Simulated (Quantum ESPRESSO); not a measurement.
# CdS, zinc blende or diamond type, strained in the (001) plane: a series in biaxial strain in the plane, part 4 of 6

Aim: how the results for CdS, zinc blende or diamond type, strained in the (001) plane change with biaxial strain in the plane.

Quantum ESPRESSO 7.5; plane-wave DFT, PBE, GBRV ultrasoft pseudopotentials.

So far. Step 2 (Relaxing cell and ions of the reference):  The last row is no step: it is a fresh SCF in the final cell with a new plane-wave basis, +2 meV from the row before. Step 3 (Variable-cell relaxation, -4 %):  The last row is no step: it is a fresh SCF in the final cell with a new plane-wave basis, -9 meV from the row before.

## 6. Relaxing cell and ions, -3 %

File m1.relax.in:

```
&control
  prefix = 'm1.relax'
  outdir = './out'
  pseudo_dir = './pseudo'
  nstep = 40
  forc_conv_thr = 0.001
  calculation = 'vc-relax'
/
&system
  ibrav = 0
  nat = 4
  ntyp = 2
  ecutwfc = 50
  ecutrho = 250
  occupations = 'fixed'
/
&electrons
  conv_thr = 1e-10
  mixing_beta = 0.6
  electron_maxstep = 120
/
&ions
/
&cell
  cell_dofree = 'z'
  press_conv_thr = 0.3
/
ATOMIC_SPECIES
  Cd  112.4140  cd_pbe_v1.uspp.F.UPF
  S   32.0600  s_pbe_v1.4.uspp.F.UPF
CELL_PARAMETERS angstrom
  4.06217939958000 0.00000000000000 0.00000000000000
  0.00000000000000 4.06217939958000 0.00000000000000
  0.00000000000000 0.00000000000000 5.92164832000000
ATOMIC_POSITIONS crystal
  Cd  0.000000000000 0.000000000000 0.000000000000
  S   0.500000000000 0.000000000000 0.249999996600
  Cd  0.500000000000 0.500000000000 0.500000000000
  S   0.000000000000 0.500000000000 0.750000003400
K_POINTS automatic
  6 6 6 0 0 0
```

Started as:

```
$ OMP_NUM_THREADS=1 mpirun -n 4 pw.x -nk 4 -in m1.relax.in > m1.relax.out
```

The program printed:

```text
[banner, memory and clock lines left out]
Program PWSCF v.7.5 starts
[...]
Message from routine setup:
[...]
number of electrons       =        36.00
     number of Kohn-Sham states=           18
     kinetic-energy cutoff     =      50.0000  Ry
     charge density cutoff     =     250.0000  Ry
[...]
number of k points=    40
[...]
Dense  grid:    44057 G-vectors     FFT dimensions: (  40,  40,  60)
[...]
negative rho (up, down):  4.254E-02 0.000E+00
     Starting wfcs are   26 randomized atomic wfcs
[...]
negative rho (up, down):  4.151E-02 0.000E+00
[...]
estimated scf accuracy    <       0.22514209 Ry
[...]
negative rho (up, down):  4.257E-02 0.000E+00
[...]
estimated scf accuracy    <       0.05448790 Ry
[...]
negative rho (up, down):  4.320E-02 0.000E+00
[...]
estimated scf accuracy    <       0.00268600 Ry
[...]
negative rho (up, down):  4.323E-02 0.000E+00
[...]
estimated scf accuracy    <       0.00243182 Ry
[...]
negative rho (up, down):  4.328E-02 0.000E+00
[...]
estimated scf accuracy    <       0.00088735 Ry
[...]
negative rho (up, down):  4.334E-02 0.000E+00
[...]
estimated scf accuracy    <       0.00000128 Ry
[...]
negative rho (up, down):  4.337E-02 0.000E+00
[...]
estimated scf accuracy    <       0.00000166 Ry
[...]
negative rho (up, down):  4.338E-02 0.000E+00
[...]
estimated scf accuracy    <       0.00000141 Ry
[...]
negative rho (up, down):  4.339E-02 0.000E+00
[...]
estimated scf accuracy    <       0.00000041 Ry
[...]
negative rho (up, down):  4.339E-02 0.000E+00
[...]
estimated scf accuracy    <          2.8E-09 Ry
[...]
negative rho (up, down):  4.339E-02 0.000E+00
[...]
estimated scf accuracy    <          2.0E-09 Ry
[...]
negative rho (up, down):  4.339E-02 0.000E+00
[...]
estimated scf accuracy    <          1.6E-09 Ry
[...]
negative rho (up, down):  4.339E-02 0.000E+00
[...]
estimated scf accuracy    <          2.5E-10 Ry
[...]
negative rho (up, down):  4.339E-02 0.000E+00
[...]
highest occupied level (ev):     5.8621
!    total energy              =    -277.82851823 Ry
     estimated scf accuracy    <          2.2E-11 Ry
[...]
one-electron contribution =     -75.31048788 Ry
     hartree contribution      =      64.85849344 Ry
     xc contribution           =     -95.78629554 Ry
     ewald contribution        =    -171.59022825 Ry
     convergence has been achieved in  14 iterations
     negative rho (up, down):  4.339E-02 0.000E+00
[...]
Total force =     0.000000     Total SCF correction =     0.000000
[...]
negative rho (up, down):  4.339E-02 0.000E+00
[...]
negative rho (up, down):  4.323E-02 0.000E+00
[...]
negative rho (up, down):  4.322E-02 0.000E+00
[...]
estimated scf accuracy    <       0.00000559 Ry
[...]
negative rho (up, down):  4.322E-02 0.000E+00
[...]
estimated scf accuracy    <       0.00000063 Ry
[...]
negative rho (up, down):  4.322E-02 0.000E+00
[...]
estimated scf accuracy    <       0.00000007 Ry
[...]
negative rho (up, down):  4.322E-02 0.000E+00
[...]
estimated scf accuracy    <          5.9E-09 Ry
[...]
negative rho (up, down):  4.322E-02 0.000E+00
[...]
estimated scf accuracy    <          4.1E-10 Ry
[...]
negative rho (up, down):  4.322E-02 0.000E+00
[...]
highest occupied level (ev):     5.7904
!    total energy              =    -277.82938452 Ry
     estimated scf accuracy    <          4.3E-11 Ry
[...]
one-electron contribution =     -75.82433588 Ry
     hartree contribution      =      65.03050314 Ry
     xc contribution           =     -95.77546053 Ry
     ewald contribution        =    -171.26009124 Ry
     convergence has been achieved in   6 iterations
     negative rho (up, down):  4.322E-02 0.000E+00
[...]
Total force =     0.000000     Total SCF correction =     0.000000
[...]
negative rho (up, down):  4.322E-02 0.000E+00
[...]
WARNING: bfgs curvature condition failed, Theta= 0.927
[...]
negative rho (up, down):  4.296E-02 0.000E+00
[...]
negative rho (up, down):  4.295E-02 0.000E+00
[...]
estimated scf accuracy    <       0.00001249 Ry
[...]
negative rho (up, down):  4.294E-02 0.000E+00
[...]
estimated scf accuracy    <       0.00000139 Ry
[...]
negative rho (up, down):  4.294E-02 0.000E+00
[...]
estimated scf accuracy    <       0.00000015 Ry
[...]
negative rho (up, down):  4.294E-02 0.000E+00
[...]
estimated scf accuracy    <       0.00000001 Ry
[...]
negative rho (up, down):  4.294E-02 0.000E+00
[...]
estimated scf accuracy    <          8.6E-10 Ry
[...]
negative rho (up, down):  4.294E-02 0.000E+00
[...]
estimated scf accuracy    <          7.6E-11 Ry
[...]
negative rho (up, down):  4.294E-02 0.000E+00
[...]
estimated scf accuracy    <          4.7E-11 Ry
[...]
negative rho (up, down):  4.294E-02 0.000E+00
[...]
highest occupied level (ev):     5.6847
!    total energy              =    -277.83044572 Ry
     estimated scf accuracy    <          8.9E-13 Ry
[...]
one-electron contribution =     -76.58261293 Ry
     hartree contribution      =      65.28387044 Ry
     xc contribution           =     -95.75933646 Ry
     ewald contribution        =    -170.77236677 Ry
     convergence has been achieved in   8 iterations
     negative rho (up, down):  4.294E-02 0.000E+00
[...]
Total force =     0.000000     Total SCF correction =     0.000000
[...]
negative rho (up, down):  4.294E-02 0.000E+00
[...]
negative rho (up, down):  4.252E-02 0.000E+00
[...]
negative rho (up, down):  4.252E-02 0.000E+00
[...]
estimated scf accuracy    <       0.00002791 Ry
[...]
negative rho (up, down):  4.250E-02 0.000E+00
[...]
estimated scf accuracy    <       0.00000307 Ry
[...]
negative rho (up, down):  4.250E-02 0.000E+00
[...]
estimated scf accuracy    <       0.00000033 Ry
[...]
negative rho (up, down):  4.250E-02 0.000E+00
[...]
estimated scf accuracy    <       0.00000003 Ry
[...]
negative rho (up, down):  4.250E-02 0.000E+00
[...]
estimated scf accuracy    <          1.4E-09 Ry
[...]
negative rho (up, down):  4.250E-02 0.000E+00
[...]
estimated scf accuracy    <          1.0E-10 Ry
[...]
negative rho (up, down):  4.250E-02 0.000E+00
[...]
estimated scf accuracy    <          7.8E-11 Ry
[...]
negative rho (up, down):  4.250E-02 0.000E+00
[...]
highest occupied level (ev):     5.5300
!    total energy              =    -277.83151067 Ry
     estimated scf accuracy    <          4.2E-13 Ry
[...]
one-electron contribution =     -77.69289301 Ry
     hartree contribution      =      65.65396953 Ry
     xc contribution           =     -95.73547867 Ry
     ewald contribution        =    -170.05710851 Ry
     convergence has been achieved in   8 iterations
     negative rho (up, down):  4.250E-02 0.000E+00
[...]
Total force =     0.000000     Total SCF correction =     0.000000
[...]
negative rho (up, down):  4.250E-02 0.000E+00
[...]
negative rho (up, down):  4.195E-02 0.000E+00
[...]
negative rho (up, down):  4.194E-02 0.000E+00
[...]
estimated scf accuracy    <       0.00003979 Ry
[...]
negative rho (up, down):  4.193E-02 0.000E+00
[...]
estimated scf accuracy    <       0.00000429 Ry
[...]
negative rho (up, down):  4.192E-02 0.000E+00
[...]
estimated scf accuracy    <       0.00000048 Ry
[...]
negative rho (up, down):  4.192E-02 0.000E+00
[...]
estimated scf accuracy    <       0.00000005 Ry
[...]
negative rho (up, down):  4.192E-02 0.000E+00
[...]
estimated scf accuracy    <          1.7E-09 Ry
[...]
negative rho (up, down):  4.192E-02 0.000E+00
[...]
estimated scf accuracy    <          1.1E-10 Ry
[...]
negative rho (up, down):  4.192E-02 0.000E+00
[...]
estimated scf accuracy    <          3.5E-11 Ry
[...]
negative rho (up, down):  4.192E-02 0.000E+00
[...]
highest occupied level (ev):     5.3504
!    total energy              =    -277.83197145 Ry
     estimated scf accuracy    <          4.5E-13 Ry
[...]
one-electron contribution =     -78.98552215 Ry
     hartree contribution      =      66.08341233 Ry
     xc contribution           =     -95.70730564 Ry
     ewald contribution        =    -169.22255600 Ry
     convergence has been achieved in   8 iterations
     negative rho (up, down):  4.192E-02 0.000E+00
[...]
Total force =     0.000000     Total SCF correction =     0.000000
[...]
negative rho (up, down):  4.192E-02 0.000E+00
[...]
negative rho (up, down):  4.191E-02 0.000E+00
[...]
negative rho (up, down):  4.191E-02 0.000E+00
[...]
estimated scf accuracy    <       0.00000002 Ry
[...]
negative rho (up, down):  4.191E-02 0.000E+00
[...]
estimated scf accuracy    <          2.3E-09 Ry
[...]
negative rho (up, down):  4.191E-02 0.000E+00
[...]
estimated scf accuracy    <          2.5E-10 Ry
[...]
negative rho (up, down):  4.191E-02 0.000E+00
[...]
estimated scf accuracy    <          2.6E-11 Ry
[...]
negative rho (up, down):  4.191E-02 0.000E+00
[...]
estimated scf accuracy    <          1.2E-12 Ry
[...]
negative rho (up, down):  4.191E-02 0.000E+00
[...]
highest occupied level (ev):     5.3464
!    total energy              =    -277.83197169 Ry
     estimated scf accuracy    <          4.3E-14 Ry
[...]
one-electron contribution =     -79.01499398 Ry
     hartree contribution      =      66.09318557 Ry
     xc contribution           =     -95.70665845 Ry
     ewald contribution        =    -169.20350483 Ry
     convergence has been achieved in   6 iterations
     negative rho (up, down):  4.191E-02 0.000E+00
[...]
Total force =     0.000000     Total SCF correction =     0.000000
[...]
negative rho (up, down):  4.191E-02 0.000E+00
[...]
number of electrons       =        36.00
     number of Kohn-Sham states=           18
     kinetic-energy cutoff     =      50.0000  Ry
     charge density cutoff     =     250.0000  Ry
[...]
number of k points=    40
[...]
Dense  grid:    45987 G-vectors     FFT dimensions: (  40,  40,  60)
[...]
negative rho (up, down):  4.109E-02 0.000E+00
     Starting wfcs are   26 randomized atomic wfcs
[...]
negative rho (up, down):  4.026E-02 0.000E+00
[...]
estimated scf accuracy    <       0.23327340 Ry
[...]
negative rho (up, down):  4.131E-02 0.000E+00
[...]
estimated scf accuracy    <       0.06043676 Ry
[...]
negative rho (up, down):  4.190E-02 0.000E+00
[...]
estimated scf accuracy    <       0.00245660 Ry
[...]
negative rho (up, down):  4.189E-02 0.000E+00
[...]
estimated scf accuracy    <       0.00088902 Ry
[...]
negative rho (up, down):  4.188E-02 0.000E+00
[...]
estimated scf accuracy    <       0.00007603 Ry
[...]
negative rho (up, down):  4.189E-02 0.000E+00
[...]
estimated scf accuracy    <       0.00000078 Ry
[...]
negative rho (up, down):  4.190E-02 0.000E+00
[...]
estimated scf accuracy    <       0.00000344 Ry
[...]
negative rho (up, down):  4.190E-02 0.000E+00
[...]
estimated scf accuracy    <       0.00000107 Ry
[...]
negative rho (up, down):  4.190E-02 0.000E+00
[...]
estimated scf accuracy    <       0.00000005 Ry
[...]
negative rho (up, down):  4.190E-02 0.000E+00
[...]
estimated scf accuracy    <          1.7E-09 Ry
[...]
negative rho (up, down):  4.190E-02 0.000E+00
[...]
estimated scf accuracy    <          3.0E-09 Ry
[...]
negative rho (up, down):  4.190E-02 0.000E+00
[...]
estimated scf accuracy    <          2.5E-09 Ry
[...]
negative rho (up, down):  4.190E-02 0.000E+00
[...]
estimated scf accuracy    <          5.4E-10 Ry
[...]
negative rho (up, down):  4.190E-02 0.000E+00
[...]
estimated scf accuracy    <          2.8E-12 Ry
[...]
negative rho (up, down):  4.190E-02 0.000E+00
[...]
estimated scf accuracy    <          1.8E-12 Ry
[...]
negative rho (up, down):  4.190E-02 0.000E+00
[...]
```

It took 3.6 min on 4 MPI ranks of Intel Xeon Platinum 8259CL at 2.50GHz (Skylake/Cascade Lake), shared host; peak memory 0.51 GiB.

Step by step:

```tsv
step	energy less that of the first step (eV)	largest force (eV/Å)	volume (Å³)
1	0.0000	0.0000	97.71
2	-0.0118	0.0000	98.30
3	-0.0262	0.0000	99.17
4	-0.0407	0.0000	100.47
5	-0.0470	0.0000	102.04
6	-0.0470	0.0000	102.08
7	-0.0544	0.0000	102.08
```

```tsv
conventional cell, symmetrised	before	after	change
a (Å)	4.062	4.062	+0.0 %
b (Å)	4.062	4.062	+0.0 %
c (Å)	5.922	6.186	+4.5 %
volume (Å³/atom)	24.43	25.52	+4.5 %
```

 The last row is no step: it is a fresh SCF in the final cell with a new plane-wave basis, -7 meV from the row before.

Numbers from this step:

```
free energy                    : -3780.1040 eV
valence top, on the run's zero : 5.346 eV
```

## 7. Ground state, -3 %

File m1.scf.in:

```
&control
  prefix = 'm1.scf'
  outdir = './out'
  pseudo_dir = './pseudo'
  calculation = 'scf'
  tprnfor = .true.
/
&system
  ibrav = 0
  nat = 4
  ntyp = 2
  ecutwfc = 40
  ecutrho = 200
  occupations = 'fixed'
  nbnd = 22
/
&electrons
  conv_thr = 1e-09
  mixing_beta = 0.6
  electron_maxstep = 120
/
ATOMIC_SPECIES
  Cd  112.4140  cd_pbe_v1.uspp.F.UPF
  S   32.0600  s_pbe_v1.4.uspp.F.UPF
CELL_PARAMETERS angstrom
  4.06217940000000 0.00000000000000 0.00000000000000
  0.00000000000000 4.06217940000000 0.00000000000000
  0.00000000000000 0.00000000000000 6.18600526300000
ATOMIC_POSITIONS crystal
  Cd  0.000000000000 0.000000000000 0.000000000000
  S   0.500000000000 0.000000000000 0.250000001400
  Cd  0.500000000000 0.500000000000 0.500000000000
  S   0.000000000000 0.500000000000 0.749999998600
K_POINTS automatic
  6 6 6 0 0 0
```

Started as:

```
$ OMP_NUM_THREADS=1 mpirun -n 4 pw.x -nk 4 -in m1.scf.in > m1.scf.out
```

The program printed:

```text
[banner, memory and clock lines left out]
Program PWSCF v.7.5 starts
[...]
Message from routine setup:
[...]
number of electrons       =        36.00
     number of Kohn-Sham states=           22
     kinetic-energy cutoff     =      40.0000  Ry
     charge density cutoff     =     200.0000  Ry
[...]
number of k points=    40
[...]
Dense  grid:    32969 G-vectors     FFT dimensions: (  36,  36,  54)
[...]
negative rho (up, down):  4.164E-02 0.000E+00
     Starting wfcs are   26 randomized atomic wfcs
[...]
negative rho (up, down):  4.029E-02 0.000E+00
[...]
estimated scf accuracy    <       0.22203006 Ry
[...]
negative rho (up, down):  4.109E-02 0.000E+00
[...]
estimated scf accuracy    <       0.06144337 Ry
[...]
negative rho (up, down):  4.142E-02 0.000E+00
[...]
estimated scf accuracy    <       0.00169732 Ry
[...]
negative rho (up, down):  4.142E-02 0.000E+00
[...]
estimated scf accuracy    <       0.00026470 Ry
[...]
negative rho (up, down):  4.148E-02 0.000E+00
[...]
estimated scf accuracy    <       0.00002413 Ry
[...]
negative rho (up, down):  4.150E-02 0.000E+00
[...]
estimated scf accuracy    <       0.00001340 Ry
[...]
negative rho (up, down):  4.150E-02 0.000E+00
[...]
estimated scf accuracy    <       0.00000008 Ry
[...]
negative rho (up, down):  4.150E-02 0.000E+00
[...]
estimated scf accuracy    <       0.00000023 Ry
[...]
negative rho (up, down):  4.151E-02 0.000E+00
[...]
estimated scf accuracy    <       0.00000010 Ry
[...]
negative rho (up, down):  4.150E-02 0.000E+00
[...]
estimated scf accuracy    <       0.00000004 Ry
[...]
negative rho (up, down):  4.150E-02 0.000E+00
[...]
highest occupied, lowest unoccupied level (ev):     5.3465    6.3055
!    total energy              =    -277.83071064 Ry
     estimated scf accuracy    <          6.6E-10 Ry
[...]
one-electron contribution =     -79.01321578 Ry
     hartree contribution      =      66.09252810 Ry
     xc contribution           =     -95.70651815 Ry
     ewald contribution        =    -169.20350481 Ry
     convergence has been achieved in  11 iterations
     negative rho (up, down):  4.150E-02 0.000E+00
[...]
Total force =     0.000000     Total SCF correction =     0.000004
[...]
```

It took 27 s on 4 MPI ranks; peak memory 0.41 GiB; 1.8 min of CPU time.

This step gave:

- free energy: -3780.0794 eV
- conduction bottom, on the run's zero: 6.306 eV
- gap by band count: 0.9590 eV

## 8. Complex band structure, -3 %

File m1.cbs.in:

```
&inputcond
  outdir = './out'
  prefixl = 'm1.scf'
  band_file = 'm1.cbs'
  ikind = 0
  ewind = 4.0
  epsproj = 1e-05
  nz1 = 7
  energy0 = 3.0
  denergy = -0.1
/
3
  0.00000000 0.00000000 1.00000000
  0.50000000 0.00000000 1.00000000
  0.50000000 0.50000000 1.00000000
41
```

Started as:

```
$ OMP_NUM_THREADS=1 mpirun -n 4 pwcond.x -in m1.cbs.in > m1.cbs.out
```

The program printed:

```text
[banner, memory and clock lines left out]
Program PWCOND v.7.5 starts
[citation notice left out]

[...]
./out/m1.scf.save/

[...]
negative rho (up, down):  4.150E-02 0.000E+00
     Reading collected, re-writing distributed wavefunctions

===== INPUT FILE containing the left lead =====

     GEOMETRY:

     lattice parameter (alat)  =       7.6764  a.u.
     the volume                =     688.8507 (a.u.)^3
     the cross section         =      58.9272 (a.u.)^2
     l of the unit cell        =       1.5228 (alat)
[...]
0.4076101   0.0000000   2.9000000
 Left moving states:
   k1(2pi/a)   k2(2pi/a)   E-Ef (eV)
  -0.4076083   0.0000000   2.9000000
[... further energies and points left out ...]
---  E-Ef =   -0.9000000  k =    0.5000000   0.5000000
---  ie =         40  ik =          3
 Nchannels of the left tip =            0
 Right moving states:
   k1(2pi/a)   k2(2pi/a)   E-Ef (eV)
 Left moving states:
   k1(2pi/a)   k2(2pi/a)   E-Ef (eV)

---  E-Ef =   -1.0000000  k =    0.5000000   0.5000000
---  ie =         41  ik =          3
 Nchannels of the left tip =            0
 Right moving states:
   k1(2pi/a)   k2(2pi/a)   E-Ef (eV)
 Left moving states:
   k1(2pi/a)   k2(2pi/a)   E-Ef (eV)

[...]
```

Wall time 8.4 min (4 MPI ranks); peak memory 0.37 GiB.

K across = (0, 0) in the cell's reciprocal vectors; values within 0.0025 1/Å of each other count once, columns are sorted by size at each energy, a dash where no further value was kept. Im kz of the slowest decaying states against energy, zero at the highest filled level of the SCF mesh:

```tsv
energy (eV)	decay 1 (Å⁻¹)	decay 2 (Å⁻¹)	decay 3 (Å⁻¹)
-1.00	1.14	1.49	1.72
-0.90	1.13	1.48	1.72
-0.80	1.13	1.47	1.72
-0.70	1.12	1.47	1.73
-0.60	1.12	1.46	1.73
-0.50	1.11	1.46	1.73
-0.40	1.10	1.45	1.72
-0.20	0.042	1.09	1.44
-0.10	0.067	1.08	1.44
0.00	0.009	0.082	1.08
0.10	0.091	0.139	1.07
0.20	0.097	0.194	1.06
0.30	0.1	0.234	1.05
0.40	0.1	0.266	1.05
0.50	0.097	0.293	1.04
0.60	0.091	0.316	1.03
0.70	0.082	0.336	1.02
0.80	0.067	0.354	1.01
0.90	0.043	0.37	0.995
1.10	0.397	0.971	1.36
1.20	0.409	0.958	1.36
1.30	0.419	0.945	1.35
1.40	0.429	0.931	1.34
1.50	0.438	0.916	1.34
1.60	0.445	0.901	1.33
1.70	0.453	0.886	1.33
1.80	0.459	0.87	1.32
1.90	0.465	0.826	0.881
2.00	0.47	0.783	0.891
2.10	0.474	0.75	0.89
2.20	0.478	0.719	0.884
2.40	0.484	0.663	0.867
2.50	0.486	0.635	0.856
2.60	0.488	0.608	0.843
2.70	0.489	0.58	0.83
2.80	0.49	0.551	0.816
2.90	0.491	0.522	0.801
3.00	0.491	0.785	1.24
```

(Part 4 of 6 ends here.)

[Logs are printed without paths, hosts, clocks, repeated set-up lines and the standing remarks that a program may print on its own settings, such as how far it seeks lower states.]

[Hosts, paths, dates, database ids (printed as entryN), source tags and the programs' standing remarks are cut or masked in the printed files.]

[Maps of the electrostatic potential energy from the unnamed code leave out the sawtooth potential of an applied field or a dipole correction, so their vacuum need not be flat; planar profiles and work functions include it.]
